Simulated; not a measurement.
## Structure search for Nb3Sn2S2

Level of theory: DFT PBE, scalar-relativistic, plane waves, PAW. Settings: cutoff 420 eV, Γ-centred meshes spaced at most about 0.3 Å⁻¹, and about 0.25 Å⁻¹ or finer for metals (2π included), Gaussian smearing. No spin polarisation.

The zero of energy is the elements' standard structures at the same level; no fitted shifts are applied. The references include grey tin.

These are static total energies at zero pressure. The comparison covers the computed candidates alone. In Cmmm, R-3m, P-3m1, I4/mmm an odd number of electrons in the primitive cell allows no gap without spin; a larger cell or a magnetic state could open one. A magnetic state wasn't ruled out in cells without spin, among them Cmmm, R-3m, P-3m1, I4/mmm. The reference form of S is held partly by dispersion forces, which this level lacks.

Invented guesses were relaxed alike, and ends that match in structure were merged. ΔE counts from the first row. Coordination counts Nb or Sn atoms around S (for each partner element, those within 1.25 times its shortest distance or 1.15 times the sum of covalent radii, where it is the nearest in units of that sum or under 1.3; a plus sign parts groups by distance over the sum of covalent radii). The ends were matched against large subsets of the Crystallography Open Database and the Materials Project, so a missing match doesn't prove that a structure is unreported.

```csv
#,reached from,type and space group,atoms,Å³/atom,coordination,ΔE (meV/atom),gap on mesh (eV),in databases
1,Tb2Mg3Ni2 type (Cmmm),Cmmm (No. 65),7,20.9,S 5,0,0.00,no match
2,a cell proposed by chemical analogy,R-3m (No. 166),7,21.0,S 3+7,39,0.00,no match
3,a cell proposed by chemical analogy,P-3m1 (No. 164),7,20.3,S 3,79,0.00,no match
4,a cell proposed by chemical analogy,I4/mmm (No. 139),7,20.4,S 4,125,0.00,no match
```

The lowest: Space group Cmmm (No. 65), orthorhombic, a = 3.366 Å, b = 26.230 Å, c = 3.315 Å. Nb on a site of symmetry m2m has 4 S at 2.54 Å, 4 Nb at 2.90 Å, 5 Nb at 3.31–3.37 Å and 1 Sn at 3.56 Å; Nb on a site of symmetry mmm is surrounded by 2 S at 2.61 Å, 8 Nb at 2.90 Å and 4 Nb at 3.31–3.37 Å; around Sn lie 2 Sn at 3.12 Å, 4 Sn at 3.31–3.37 Å, 4 S at 3.54 Å and 1 Nb at 3.56 Å; S has 5 Nb at 2.54–2.61 Å, 4 S at 3.31–3.37 Å and 4 Sn at 3.54 Å. Its energy over the elements is −0.49 eV/atom. Whether it is stable depends on the other phases of the system, which aren't compared here. An observed structure of this formula, if there is one, may be missing.

```yaml
crystal:
  lattice:
    - [1.68284, -13.11524, 0.00000]
    - [1.68284, 13.11524, 0.00000]
    - [0.00000, 0.00000, 3.31489]
  atoms:
    - { symbol: Nb, position: [0.43591, 0.56409, 0.50000] }
    - { symbol: Nb, position: [0.56409, 0.43591, 0.50000] }
    - { symbol: Nb, position: [0.00000, 0.00000, 0.00000] }
    - { symbol: Sn, position: [0.30004, 0.69996, 0.50000] }
    - { symbol: Sn, position: [0.69996, 0.30004, 0.50000] }
    - { symbol: S, position: [0.90035, 0.09965, 0.00000] }
    - { symbol: S, position: [0.09965, 0.90035, 0.00000] }
```

The second: Space group R-3m (No. 166), trigonal, a = 5.882 Å, c = 14.728 Å. Around Nb lie 2 S at 2.47 Å, 4 Nb at 2.94 Å and 4 Sn at 2.94–2.98 Å; Sn on its first site is surrounded by 6 Nb at 2.94 Å and 2 S at 3.11 Å; Sn on its second site has 6 Nb at 2.98 Å and 6 S at 3.46 Å; S has 3 Nb at 2.47 Å, 1 Sn at 3.11 Å, 3 Sn at 3.46 Å, 3 S at 3.64 Å and 3 Sn at 3.84 Å. Counting Nb or Sn atoms around S, the first has S 5 and the second has S 3+7. Cells relaxed within their symmetry can be saddle points. Some types were kept out of the candidates beforehand, so the set may lack a known form.
